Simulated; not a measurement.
All numbers below come from DFT PBE, scalar-relativistic, plane waves, PAW. All cells share a 420 eV cutoff and Γ-centred k meshes spaced at most about 0.3 Å⁻¹ (about 0.25 or finer for metals, 2π included). No spin polarisation.

Temperature and zero-point effects are left out.

Two forms of TaMoW were relaxed alike.

A.

```yaml
crystal:
  lattice:
    - [-2.19535, 2.19535, 6.13501]
    - [2.19535, -2.19535, 6.13501]
    - [2.19535, 2.19535, -6.13501]
  atoms:
    - { symbol: Ta, position: [0.50000, 0.00000, 0.50000] }
    - { symbol: Ta, position: [0.00000, 0.50000, 0.50000] }
    - { symbol: Mo, position: [0.75000, 0.25000, 0.50000] }
    - { symbol: Mo, position: [0.25000, 0.75000, 0.50000] }
    - { symbol: W, position: [0.63352, 0.63352, 0.00000] }
    - { symbol: W, position: [0.36648, 0.36648, 0.00000] }
```

B.

```yaml
crystal:
  lattice:
    - [3.06090, 0.00000, 0.00000]
    - [0.00000, 3.06090, 0.00000]
    - [0.00000, 0.00000, 5.95107]
  atoms:
    - { symbol: Ta, position: [0.50000, 0.50000, 0.32757] }
    - { symbol: Mo, position: [0.00000, 0.00000, 0.03285] }
    - { symbol: W, position: [0.50000, 0.50000, 0.77339] }
```

Question: Which is lower in energy, and by how much?

Answer: B is lower, by 42 meV/atom. A has space group I4/mmm (No. 139), 19.7 Å³/atom and no gap on its mesh; B has space group P4mm (No. 99), 18.6 Å³/atom and no gap. Counting all near atoms (those within 1.25 times the shortest distance at each site; a plus sign parts nearer from farther groups), A has Ta 4+6, Mo 4+6, W 8 and B has Ta 10, Mo 12, W 5+5. The denser one is the lower, and pressure would at first widen the difference. Even the lower one lies +0.75 eV/atom against the reference forms of the elements (uncorrected), so neither is stable at this level. In A, around Ta lie 4 W at 2.74 Å, 2 Mo at 3.07 Å and 4 Ta at 3.10 Å; around Mo lie 4 W at 2.62 Å, 2 Ta at 3.07 Å and 4 Mo at 3.10 Å; W is surrounded by 4 Mo at 2.62 Å, 4 Ta at 2.74 Å and 1 W at 3.28 Å. In B, Ta has 1 W at 2.65 Å, 4 Mo at 2.79 Å, 4 Ta at 3.06 Å and 1 W at 3.30 Å; Mo is surrounded by 4 W at 2.66 Å, 4 Ta at 2.79 Å and 4 Mo at 3.06 Å; around W lie 1 Ta at 2.65 Å, 4 Mo at 2.66 Å, 4 W at 3.06 Å and 1 Ta at 3.30 Å. Both come from invented guesses. The lowest form computed isn't among them: it has space group P3m1 (No. 156), 16.6 Å³/atom and lies 0.85 eV/atom below the best shown.

These runs have no spin–orbit coupling, which can matter for Ta and W. Cells relaxed within their symmetry can be saddle points. Some structure types and database cells were kept out of the candidates from the start, so a known form may be missing.
